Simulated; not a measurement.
Relaxation: Cs2SnF6

Input:

```yaml
crystal:
  lattice:
    - [6.037356, 0.0, 0.0]
    - [-3.018678, 5.228506, 0.0]
    - [0.0, 0.0, 4.968889]
  atoms:
    - { symbol: Cs, position: [0.3333, 0.6667, 0.695] }
    - { symbol: Cs, position: [0.6667, 0.3333, 0.305] }
    - { symbol: F, position: [0.144, 0.856, 0.213] }
    - { symbol: F, position: [0.144, 0.288, 0.213] }
    - { symbol: F, position: [0.712, 0.856, 0.213] }
    - { symbol: F, position: [0.856, 0.144, 0.787] }
    - { symbol: F, position: [0.288, 0.144, 0.787] }
    - { symbol: F, position: [0.856, 0.712, 0.787] }
    - { symbol: Sn, position: [0.0, 0.0, 0.0] }
  symmetry: { tolerance: 0.0003 }
kpoints:
  mp_grid: { grid: [5, 5, 5], shift: [0, 0, 0] }
magnetization:
  spin_polarized: false
scf:
  occupations: { method: fermi_dirac, width: 0.0557 }
  lower_state_search: "off"
hamiltonian:
  pseudopotentials: { kind: paw }
  xc: pbe
basis:
  ecutwfc: 420
  fft_grid_basis: typed
relax:
  max_steps: 60
  cell: { p_target: 0.0 }
output:
  forces: true
  stress: true
  eigenvalues: true
  bader: true
  populations: true
  elf: true
  write_potential: true
  volumetric_format: npy
  dos:
    e_range: [-12, 8]
    de: 0.05
    projected: { site_lists: { Cs: [Cs], F: [F], Sn: [Sn] } }
  write_density: true
checkpoint:
  read: saved_state
```

Launch command:

```bash
dft run input.yaml --threads 2 --pin off --max-ram 3584MiB --backend cpu --events-out ev --progress --plain --runs-dir out
```

Origin of the cell: a known structure type with other elements, at an estimated volume, so it need not be a known compound.

The saved state is a converged single point of the same cell.

Steps («new basis» is an SCF on plane waves selected anew at the same cell):

```json
{"step": "1", "ΔF (meV/atom)": "0.0", "max force component (eV/Å)": "3.833", "P (GPa)": "20.88", "volume (Å³)": "156.85", "SCF iterations": "5", "step was": "accepted"}
{"step": "2", "ΔF (meV/atom)": "-219.4", "max force component (eV/Å)": "0.844", "P (GPa)": "2.73", "volume (Å³)": "179.47", "SCF iterations": "7", "step was": "accepted"}
{"step": "3", "ΔF (meV/atom)": "-234.8", "max force component (eV/Å)": "0.125", "P (GPa)": "1.19", "volume (Å³)": "174.80", "SCF iterations": "6", "step was": "accepted"}
{"step": "4", "ΔF (meV/atom)": "-235.0", "max force component (eV/Å)": "0.009", "P (GPa)": "-0.02", "volume (Å³)": "177.86", "SCF iterations": "6", "step was": "accepted"}
{"step": "5", "ΔF (meV/atom)": "-249.8", "max force component (eV/Å)": "0.009", "P (GPa)": "1.19", "volume (Å³)": "177.86", "SCF iterations": "7", "step was": "new basis"}
{"step": "6", "ΔF (meV/atom)": "-250.9", "max force component (eV/Å)": "0.021", "P (GPa)": "0.41", "volume (Å³)": "183.11", "SCF iterations": "6", "step was": "accepted"}
{"step": "7", "ΔF (meV/atom)": "-250.1", "max force component (eV/Å)": "0.014", "P (GPa)": "0.01", "volume (Å³)": "186.57", "SCF iterations": "6", "step was": "accepted"}
{"step": "8", "ΔF (meV/atom)": "-250.0", "max force component (eV/Å)": "0.004", "P (GPa)": "0.00", "volume (Å³)": "186.89", "SCF iterations": "6", "step was": "accepted"}
{"step": "9", "ΔF (meV/atom)": "-253.5", "max force component (eV/Å)": "0.004", "P (GPa)": "0.09", "volume (Å³)": "186.89", "SCF iterations": "6", "step was": "new basis"}
{"step": "10", "ΔF (meV/atom)": "-253.3", "max force component (eV/Å)": "0.002", "P (GPa)": "0.01", "volume (Å³)": "187.73", "SCF iterations": "6", "step was": "accepted"}
{"step": "11", "ΔF (meV/atom)": "-253.6", "max force component (eV/Å)": "0.002", "P (GPa)": "0.02", "volume (Å³)": "187.73", "SCF iterations": "5", "step was": "new basis"}
```

Before:

Space group P-3m1 (No. 164); the run's cell has a = 6.037 Å, b = 6.037 Å, c = 4.969 Å, α = 90.00°, β = 90.00°, γ = 120.00°. Shortest distances: F–Sn 1.84 Å, F–F 2.60 Å, Cs–F 3.06 Å.

After:

Space group P-3m1 (No. 164); the run's cell has a = 6.453 Å, b = 6.453 Å, c = 5.206 Å, α = 90.00°, β = 90.00°, γ = 120.00°. Shortest distances: F–Sn 2.01 Å, F–F 2.78 Å, Cs–F 3.25 Å.

```xyz
9
Lattice="6.4528 0.0000 0.0000 -3.2264 5.5883 0.0000 0.0000 0.0000 5.2062" Properties=species:S:1:pos:R:3 pbc="T T T"
Cs    0.0000    3.7255    3.6325
Cs    3.2264    1.8628    1.5737
F    -1.7793    4.7528    1.1116
F     0.0000    1.6709    1.1116
F     1.7793    4.7528    1.1116
F     5.0057    0.8355    4.0946
F     1.4470    0.8355    4.0946
F     3.2264    3.9174    4.0946
Sn    0.0000    0.0000    0.0000
```

```
Free energy lowered by                                                                 : 253.6 meV/atom
Volume change                                                                          : 19.69 %
Final pressure                                                                         : 0.02 GPa
Relaxation steps listed                                                                : 11
Formation energy (elements under the same functional, gases as molecules, uncorrected) : -2.755 eV/atom
```

Caveats: the relaxation held the start's symmetry, so the end may be a saddle point.

The run took 94 s on 2 threads of Arm Neoverse V1, on a shared host, peak memory 0.55 GiB, from a saved density.
